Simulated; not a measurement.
These are results of an electronic-structure code, DFT PBE, scalar-relativistic, plane waves, PAW, not measurements. All cells share a 420 eV cutoff and Γ-centred k meshes spaced at most about 0.3 Å⁻¹ (about 0.25 or finer for metals, 2π included). Spin is collinear in cells that carry moments; the others ran without spin or lost their moments.

These are static total energies at zero pressure.

Compare these two cells of MoH₄Cl, each relaxed at this level.

1. (parallel moments up to 0.3 μB)

```cif
data_structure
_symmetry_space_group_name_H-M 'R3m:H'
_symmetry_Int_Tables_number 160
_cell_length_a 3.3731
_cell_length_b 3.3731
_cell_length_c 20.1938
_cell_angle_alpha 90.000
_cell_angle_beta 90.000
_cell_angle_gamma 120.000
_cell_volume 198.98
loop_
_atom_site_label
_atom_site_type_symbol
_atom_site_symmetry_multiplicity
_atom_site_Wyckoff_symbol
_atom_site_fract_x
_atom_site_fract_y
_atom_site_fract_z
_atom_site_occupancy
H1 H 9 b 0.50095 0.49905 0.11829 1
H2 H 3 a 0.00000 0.00000 0.16088 1
Mo1 Mo 3 a 0.00000 0.00000 0.07803 1
Cl1 Cl 3 a 0.33333 0.66667 0.32287 1
```

2. (no moments)

```cif
data_structure
_symmetry_space_group_name_H-M 'R3m:H'
_symmetry_Int_Tables_number 160
_cell_length_a 3.3611
_cell_length_b 3.3611
_cell_length_c 20.2036
_cell_angle_alpha 90.000
_cell_angle_beta 90.000
_cell_angle_gamma 120.000
_cell_volume 197.66
loop_
_atom_site_label
_atom_site_type_symbol
_atom_site_symmetry_multiplicity
_atom_site_Wyckoff_symbol
_atom_site_fract_x
_atom_site_fract_y
_atom_site_fract_z
_atom_site_occupancy
H1 H 9 b 0.16569 0.83431 0.21484 1
H2 H 3 a 0.66667 0.33333 0.17286 1
Mo1 Mo 3 a 0.66667 0.33333 0.25559 1
Cl1 Cl 3 a 0.33333 0.66667 0.01037 1
```

Question: Which magnetic state is lower, and by how much?

Answer: Cell 1 is lower, by 9 meV/atom. The two are one arrangement of atoms in two magnetic states, so this is the energy between those states, with the strain that each brings. Cell 1 has space group R3m (No. 160), 11.1 Å³/atom and no gap on its mesh; cell 2 has space group R3m (No. 160), 11.0 Å³/atom and no gap. Even the lower one lies +0.14 eV/atom against the reference forms of the elements (uncorrected), a margin that errors in the energy of the gaseous reference can exceed. In cell 1, around H on a site of symmetry m lie 4 H at 1.68–1.70 Å, 2 Mo at 1.87 Å, 2 H at 1.89 Å and 1 Cl at 2.77 Å; around Mo lie 1 H at 1.67 Å, 6 H at 1.87 Å and 3 Cl at 2.64 Å; Cl is surrounded by 3 Mo at 2.64 Å and 3 H at 2.77 Å; 1 more site not described. In cell 2, around H on a site of symmetry m lie 4 H at 1.67–1.69 Å, 2 Mo at 1.87 Å, 2 H at 1.88 Å and 1 Cl at 2.78 Å; Mo is surrounded by 1 H at 1.67 Å, 6 H at 1.87 Å and 3 Cl at 2.63 Å; Cl is surrounded by 3 Mo at 2.63 Å and 3 H at 2.78 Å; 1 more site not described. Both come from invented guesses. The lowest form computed isn't among them: it has space group P1 (No. 1), 11.4 Å³/atom and lies 123 meV/atom below the best shown.

The k mesh leaves some 4 meV/atom of noise in the energy of each metallic cell. No dispersion correction is applied, so the spacing and binding between layers, chains or molecules are poorly described (R3m at 11.1 Å³/atom, R3m at 11.0 Å³/atom), and this can change margins and order among such cells. With hydrogen, zero-point motion can shift such differences by 10 meV/atom or more. The magnetic state reached may not be the lowest.
